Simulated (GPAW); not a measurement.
# CuO (P6_3/mmc) in GPAW: relaxation of cell and atoms with r2SCAN+D4

Aim: the relaxation of cell and atoms of CuO with r2SCAN+D4.

Everything below comes from runs of GPAW 26.7.0. Logs are shortened: lines on timing, memory, paths and dates and some standing lists are left out, and cuts for length are marked. The log counts tension as positive stress, the text compression.

**1. The structure**

Symmetry: P6_3/mmc, No. 194, hexagonal system. The conventional cell has a = 3.180 Å, b = 3.180 Å, c = 4.431 Å, α = 90.00°, β = 90.00°, γ = 120.00°. Cu (site symmetry -3m) is surrounded by 6 O at 2.14 Å and 2 Cu at 2.22 Å. Around O (site symmetry -6m2) lie 6 Cu at 2.14 Å.

Measurements of this composition are mostly on another form, of space group No. 15.

**2. Relaxation of cell and atoms, r2SCAN+D4, target pressure 1 GPa, at which the enthalpy is minimised**

Contents of run.py:

```python
from ase.calculators.mixing import SumCalculator
from ase.filters import FrechetCellFilter
from ase.io import read, write
from ase.optimize import LBFGS
from ase.units import GPa
from dftd4.ase import DFTD4
from gpaw import GPAW, PW

atoms = read('CuO.cif')

calc = GPAW(mode=PW(800),
            xc='MGGA_X_R2SCAN+MGGA_C_R2SCAN',
            kpts={'size': (6, 6, 4), 'gamma': True},
            occupations={'name': 'fermi-dirac', 'width': 0.05},
            nbands=33,
            convergence={'density': 1e-05, 'energy': 1e-05},
            maxiter=150,
            txt='gpaw.txt')
atoms.calc = SumCalculator([calc, DFTD4(method='r2scan')])
opt = LBFGS(FrechetCellFilter(atoms, scalar_pressure=1 * GPa), trajectory='relax.traj', logfile='-')
done = opt.run(fmax=0.02, steps=60)
calc.write('gs.gpw')
write('result.traj', atoms)
print('Converged:', done)
print('Cell:', atoms.cell.cellpar().round(4))
print('Volume:', round(atoms.get_volume(), 4))
print(atoms.get_scaled_positions().round(5))
```

Contents of CuO.cif:

```cif
data_CuO
_cell_length_a 3.17953310
_cell_length_b 3.17953310
_cell_length_c 4.43149073
_cell_angle_alpha 90.00000000
_cell_angle_beta 90.00000000
_cell_angle_gamma 120.00000000
_space_group_name_H-M_alt 'P6_3/mmc'
_space_group_name_Hall '-P 6c 2c'
_space_group_IT_number 194
loop_
_space_group_symop_operation_xyz
'x,y,z'
'-x,-y,-z'
'x-y,x,z+1/2'
'-x+y,-x,-z+1/2'
'-y,x-y,z'
'y,-x+y,-z'
'-x,-y,z+1/2'
'x,y,-z+1/2'
'-x+y,-x,z'
'x-y,x,-z'
'y,-x+y,z+1/2'
'-y,x-y,-z+1/2'
'-y,-x,-z+1/2'
'y,x,z+1/2'
'-x,-x+y,-z'
'x,x-y,z'
'-x+y,y,-z+1/2'
'x-y,-y,z+1/2'
'y,x,-z'
'-y,-x,z'
'x,x-y,-z+1/2'
'-x,-x+y,z+1/2'
'x-y,-y,-z'
'-x+y,y,z'
loop_
_atom_site_label
_atom_site_type_symbol
_atom_site_symmetry_multiplicity
_atom_site_Wyckoff_symbol
_atom_site_fract_x
_atom_site_fract_y
_atom_site_fract_z
_atom_site_occupancy
Cu1 Cu 2 a 0.0000000000 0.0000000000 0.0000000000 1
O1 O 2 c 0.3333333333 0.6666666667 0.2500000000 1
```

Potentials or basis: GPAW PAW data sets (gpaw-data 1.2.1), pw.

Launch:

```console
$ OMP_NUM_THREADS=1 python run.py
```

gpaw.txt:

```text
__  _  _
 | _ |_)|_||  |
 |__||  | ||/\| - 26.7.0

Input parameters:
  mode=PW(ecut=800.0),
  convergence={'density': 1e-05, 'energy': 1e-05},
  kpts=MonkhorstPack(size=(6, 6, 4), gamma=True),
  maxiter=150,
  nbands=33,
  occupations=Occupations(name='fermi-dirac', width=0.05),
  xc=XC(name='MGGA_X_R2SCAN+MGGA_C_R2SCAN')

Diagonalizing LCAO Hamiltonian
Converting LCAO to pw mode

            O

       Cu
         O

       Cu

Atoms  # Å, Bohr magnetons
|   | symbol |         x |        y |        z |    initial magnetic moments |
|---|--------|-----------|----------|----------|-----------------------------|
| 0 |     Cu |  0.000000 | 0.000000 | 0.000000 | ( 0.0000,  0.0000,  0.0000) |
| 1 |     Cu |  0.000000 | 0.000000 | 2.215745 | ( 0.0000,  0.0000,  0.0000) |
| 2 |      O | -0.000000 | 1.835704 | 1.107873 | ( 0.0000,  0.0000,  0.0000) |
| 3 |      O |  1.589767 | 0.917852 | 3.323618 | ( 0.0000,  0.0000,  0.0000) |

Unit cell  # Å
| periodic |         x |        y |        z |  lengths |     angles |
|----------|-----------|----------|----------|----------|------------|
|      yes |  3.179533 | 0.000000 | 0.000000 | 3.179533 |  90.000000 |
|      yes | -1.589767 | 2.753556 | 0.000000 | 3.179533 |  90.000000 |
|      yes |  0.000000 | 0.000000 | 4.431491 | 4.431491 | 120.000000 |

Number of symmetries: 12
Symmetry operations  # r_c * U_cc + t_c -> r_c
|    | kind |            matrix            |
|----|------|------------------------------|
|  0 |  σ   |  1, 1, 0,  0,-1, 0,  0, 0, 1 |
|  1 |  S6  |  1, 1, 0, -1, 0, 0,  0, 0,-1 |
|  2 |  E   |  1, 0, 0,  0, 1, 0,  0, 0, 1 |
|  3 |  C2  |  1, 0, 0, -1,-1, 0,  0, 0,-1 |
|  4 |  C2  |  0, 1, 0,  1, 0, 0,  0, 0,-1 |
|  5 |  C3  |  0, 1, 0, -1,-1, 0,  0, 0, 1 |
|  6 |  S6  |  0,-1, 0,  1, 1, 0,  0, 0,-1 |
|  7 |  σ   |  0,-1, 0, -1, 0, 0,  0, 0, 1 |
|  8 |  σ   | -1, 0, 0,  1, 1, 0,  0, 0, 1 |
|  9 |  i   | -1, 0, 0,  0,-1, 0,  0, 0,-1 |
| 10 |  C3  | -1,-1, 0,  1, 0, 0,  0, 0, 1 |
| 11 |  C2  | -1,-1, 0,  0, 1, 0,  0, 0,-1 |

BZ-sampling:
  Number of BZ points: 144
  Number of IBZ points: 24

  Monkhorst-Pack size: [6, 6, 4]
  Monkhorst-Pack shift: [0.08333333333333333, 0.08333333333333333, 0.125]
[... 194 lines left out ...]
Forces  # eV/Ang
|        x |        y |        z |
|----------|----------|----------|
|  0.00000 | -0.00000 |  0.00000 |  # Cu   0
| -0.00000 |  0.00000 |  0.00000 |  # Cu   1
| -0.00000 |  0.00000 | -0.00013 |  # O    2
|  0.00000 |  0.00000 |  0.00013 |  # O    3

Interpolating wave functions to new cell

            O

       Cu
         O

       Cu

Atoms  # Å, Bohr magnetons
|   | symbol |         x |         y |        z |    initial magnetic moments |
|---|--------|-----------|-----------|----------|-----------------------------|
| 0 |     Cu | -0.000000 |  0.000000 | 0.000000 | ( 0.0000,  0.0000,  0.0000) |
| 1 |     Cu |  0.000000 | -0.000000 | 2.230512 | ( 0.0000,  0.0000,  0.0000) |
| 2 |      O | -0.000000 |  1.828245 | 1.115254 | ( 0.0000,  0.0000,  0.0000) |
| 3 |      O |  1.583307 |  0.914123 | 3.345770 | ( 0.0000,  0.0000,  0.0000) |

Unit cell  # Å
| periodic |         x |         y |         z |  lengths |     angles |
|----------|-----------|-----------|-----------|----------|------------|
|      yes |  3.166613 | -0.000000 |  0.000000 | 3.166613 |  90.000000 |
|      yes | -1.583307 |  2.742368 | -0.000000 | 3.166613 |  90.000000 |
|      yes |  0.000000 |  0.000000 |  4.461025 | 4.461025 | 120.000000 |

Number of symmetries: 12
Symmetry operations  # r_c * U_cc + t_c -> r_c
|    | kind |            matrix            |
|----|------|------------------------------|
|  0 |  σ   |  1, 1, 0,  0,-1, 0,  0, 0, 1 |
|  1 |  S6  |  1, 1, 0, -1, 0, 0,  0, 0,-1 |
|  2 |  E   |  1, 0, 0,  0, 1, 0,  0, 0, 1 |
|  3 |  C2  |  1, 0, 0, -1,-1, 0,  0, 0,-1 |
|  4 |  C2  |  0, 1, 0,  1, 0, 0,  0, 0,-1 |
|  5 |  C3  |  0, 1, 0, -1,-1, 0,  0, 0, 1 |
|  6 |  S6  |  0,-1, 0,  1, 1, 0,  0, 0,-1 |
|  7 |  σ   |  0,-1, 0, -1, 0, 0,  0, 0, 1 |
|  8 |  σ   | -1, 0, 0,  1, 1, 0,  0, 0, 1 |
|  9 |  i   | -1, 0, 0,  0,-1, 0,  0, 0,-1 |
| 10 |  C3  | -1,-1, 0,  1, 0, 0,  0, 0, 1 |
| 11 |  C2  | -1,-1, 0,  0, 1, 0,  0, 0,-1 |

BZ-sampling:
  Number of BZ points: 144
  Number of IBZ points: 24

  Monkhorst-Pack size: [6, 6, 4]
  Monkhorst-Pack shift: [0.08333333333333333, 0.08333333333333333, 0.125]
[... 167 lines left out ...]
|          8 |         3.709 |     2.000 |
|          9 |         3.709 |     2.000 |
|         10 |         4.063 |     2.000 |
|         11 |         4.063 |     2.000 |
|         12 |         4.563 |     2.000 |
|         13 |         4.788 |     2.000 |
[... 8 lines left out ...]
|         22 |        19.502 |     0.000 |
|         23 |        24.812 |     0.000 |
|        ... |               |           |
|         32 |        31.783 |     0.000 |

No gap
No difference between direct/indirect transitions

Stress tensor  # eV/Ang^3
|        x |        y |         z |
|----------|----------|-----------|
| 0.096909 | 0.000000 |  0.000000 |
| 0.000000 | 0.096909 |  0.000000 |
| 0.000000 | 0.000000 | -0.193127 |

Forces  # eV/Ang
|        x |        y |        z |
|----------|----------|----------|
|  0.00000 |  0.00000 |  0.00000 |  # Cu   0
|  0.00000 |  0.00000 |  0.00000 |  # Cu   1
|  0.00000 | -0.00000 |  0.00004 |  # O    2
| -0.00000 |  0.00000 | -0.00004 |  # O    3

Interpolating wave functions to new cell

            O

       Cu
         O

       Cu

Atoms  # Å, Bohr magnetons
|   | symbol |         x |        y |         z |    initial magnetic moments |
|---|--------|-----------|----------|-----------|-----------------------------|
| 0 |     Cu | -0.000000 | 0.000000 | -0.000000 | ( 0.0000,  0.0000,  0.0000) |
| 1 |     Cu |  0.000000 | 0.000000 |  2.344873 | ( 0.0000,  0.0000,  0.0000) |
| 2 |      O | -0.000000 | 1.771278 |  1.172440 | ( 0.0000,  0.0000,  0.0000) |
| 3 |      O |  1.533972 | 0.885639 |  3.517306 | ( 0.0000,  0.0000,  0.0000) |

Unit cell  # Å
| periodic |         x |         y |         z |  lengths |     angles |
|----------|-----------|-----------|-----------|----------|------------|
|      yes |  3.067944 | -0.000000 | -0.000000 | 3.067944 |  90.000000 |
|      yes | -1.533972 |  2.656917 |  0.000000 | 3.067944 |  90.000000 |
|      yes | -0.000000 |  0.000000 |  4.689746 | 4.689746 | 120.000000 |

Number of symmetries: 12
Symmetry operations  # r_c * U_cc + t_c -> r_c
|    | kind |            matrix            |
|----|------|------------------------------|
|  0 |  σ   |  1, 1, 0,  0,-1, 0,  0, 0, 1 |
|  1 |  S6  |  1, 1, 0, -1, 0, 0,  0, 0,-1 |
|  2 |  E   |  1, 0, 0,  0, 1, 0,  0, 0, 1 |
|  3 |  C2  |  1, 0, 0, -1,-1, 0,  0, 0,-1 |
|  4 |  C2  |  0, 1, 0,  1, 0, 0,  0, 0,-1 |
|  5 |  C3  |  0, 1, 0, -1,-1, 0,  0, 0, 1 |
|  6 |  S6  |  0,-1, 0,  1, 1, 0,  0, 0,-1 |
|  7 |  σ   |  0,-1, 0, -1, 0, 0,  0, 0, 1 |
|  8 |  σ   | -1, 0, 0,  1, 1, 0,  0, 0, 1 |
|  9 |  i   | -1, 0, 0,  0,-1, 0,  0, 0,-1 |
| 10 |  C3  | -1,-1, 0,  1, 0, 0,  0, 0, 1 |
| 11 |  C2  | -1,-1, 0,  0, 1, 0,  0, 0,-1 |

BZ-sampling:
  Number of BZ points: 144
  Number of IBZ points: 24

  Monkhorst-Pack size: [6, 6, 4]
  Monkhorst-Pack shift: [0.08333333333333333, 0.08333333333333333, 0.125]
[... 188 lines left out ...]
Stress tensor  # eV/Ang^3
|         x |         y |         z |
|-----------|-----------|-----------|
|  0.056376 |  0.000000 | -0.000000 |
|  0.000000 |  0.056376 | -0.000000 |
| -0.000000 | -0.000000 | -0.105020 |

Forces  # eV/Ang
|        x |        y |        z |
|----------|----------|----------|
| -0.00000 |  0.00000 |  0.00000 |  # Cu   0
| -0.00000 |  0.00000 |  0.00000 |  # Cu   1
|  0.00000 | -0.00000 | -0.00007 |  # O    2
| -0.00000 |  0.00000 |  0.00007 |  # O    3

Diagonalizing LCAO Hamiltonian
Converting LCAO to pw mode

           O

       Cu
        O

       Cu

Atoms  # Å, Bohr magnetons
|   | symbol |         x |        y |         z |    initial magnetic moments |
|---|--------|-----------|----------|-----------|-----------------------------|
| 0 |     Cu |  0.000000 | 0.000000 | -0.000000 | ( 0.0000,  0.0000,  0.0000) |
| 1 |     Cu | -0.000000 | 0.000000 |  2.465097 | ( 0.0000,  0.0000,  0.0000) |
| 2 |      O | -0.000000 | 1.714445 |  1.232555 | ( 0.0000,  0.0000,  0.0000) |
| 3 |      O |  1.484753 | 0.857222 |  3.697640 | ( 0.0000,  0.0000,  0.0000) |

Unit cell  # Å
| periodic |         x |         y |         z |  lengths |     angles |
|----------|-----------|-----------|-----------|----------|------------|
|      yes |  2.969506 | -0.000000 | -0.000000 | 2.969506 |  90.000000 |
|      yes | -1.484753 |  2.571667 |  0.000000 | 2.969506 |  90.000000 |
|      yes | -0.000000 |  0.000000 |  4.930195 | 4.930195 | 120.000000 |
[... 181 lines left out ...]
|          8 |         4.270 |     2.000 |
|          9 |         4.375 |     2.000 |
|         10 |         4.375 |     2.000 |
|         11 |         4.422 |     2.000 |
|         12 |         4.422 |     2.000 |
|         13 |         5.094 |     2.000 |
[... 8 lines left out ...]
|         22 |        22.243 |     0.000 |
|         23 |        25.588 |     0.000 |
|        ... |               |           |
|         32 |        30.283 |     0.000 |

No gap
No difference between direct/indirect transitions

Stress tensor  # eV/Ang^3
|        x |         y |         z |
|----------|-----------|-----------|
| 0.015086 |  0.000047 |  0.000001 |
| 0.000047 |  0.015141 | -0.000000 |
| 0.000001 | -0.000000 | -0.039431 |

Forces  # eV/Ang
|        x |        y |        z |
|----------|----------|----------|
|  0.00000 |  0.00000 |  0.00000 |  # Cu   0
|  0.00000 |  0.00000 |  0.00000 |  # Cu   1
|  0.00045 | -0.00026 |  0.00014 |  # O    2
| -0.00045 |  0.00026 | -0.00014 |  # O    3

Interpolating wave functions to new cell

           O

       Cu
        O
[... 1191 lines left out ...]
Stress tensor  # eV/Ang^3
|         x |         y |         z |
|-----------|-----------|-----------|
| -0.016323 |  0.000041 |  0.000001 |
|  0.000041 | -0.016276 | -0.000001 |
|  0.000001 | -0.000001 | -0.015510 |

Forces  # eV/Ang
|        x |        y |        z |
|----------|----------|----------|
|  0.00000 |  0.00000 |  0.00000 |  # Cu   0
|  0.00000 |  0.00000 |  0.00000 |  # Cu   1
|  0.00049 | -0.00028 | -0.00003 |  # O    2
| -0.00049 |  0.00028 |  0.00003 |  # O    3

# Writing to gs.gpw (mode='')
```

It took 22 min on 1 thread of Arm Neoverse V2, shared host; peak memory 1 GiB.

What came out:

```
Free energy                                            : -34.4264 eV
Relaxed volume                                         : 9.27 Å³/atom
Relaxed cell                                           : a = 2.908 Å, b = 2.908 Å, c = 5.065 Å, α = 90.00°, β = 90.00°, γ = 120.00°
Space group after relaxing (to 0.05 Å)                 : P6_3/mmc (No. 194)
Energy change on relaxing (the enthalpy is what falls) : -203.3 meV/atom
Ionic steps                                            : 9
Pressure after relaxing                                : 1.0 GPa
Band gap on the k mesh                                 : none (metal or under the smearing width)
Dispersion energy per atom                             : -0.127 eV
```

The path:
```
step  energy change (eV)  largest force (eV/Å)  pressure (GPa)  volume (Å³)
   1              0.0000                0.0001           -1.31        38.80
   2             -0.0834                0.0000           -1.53        38.74
   3             -0.5567                0.0001           -1.93        38.23
   4             -0.7833                0.0005           -1.05        37.65
   5             -0.8144                0.0007           -0.22        37.31
   6             -0.8142                0.0008            0.02        37.25
   7             -0.8139                0.0008            0.23        37.21
   8             -0.8132                0.0004            0.84        37.10
   9             -0.8130                0.0006            0.99        37.08
```

Final structure:
```
Cu O
1.0
     2.90758   -0.00005    0.00000
    -1.45383    2.51802    0.00000
     0.00000    0.00000    5.06473
Cu O
2 2
Direct
  0.00000 0.00000 0.00000
  0.00000 0.00000 0.50000
  0.33335 0.66665 0.25002
  0.66665 0.33335 0.74998
```

Caveat: the k mesh is coarse (spacing up to 0.38 Å⁻¹), so the values aren't converged; with this Cu data set, volumes or pressures lay over 1.5 % or 2 GPa off other programs in two to four cells of ten; the real-space grid changes only in steps as the cell moves; the PAW data sets were made with another functional, which shifts forces and pressure a little; the run has no spin polarisation; semilocal functionals often make such compounds metallic where correlation or magnetic order opens a gap, which also shifts bond lengths; pairwise dispersion overbinds metals, which lowers pressure and volume.
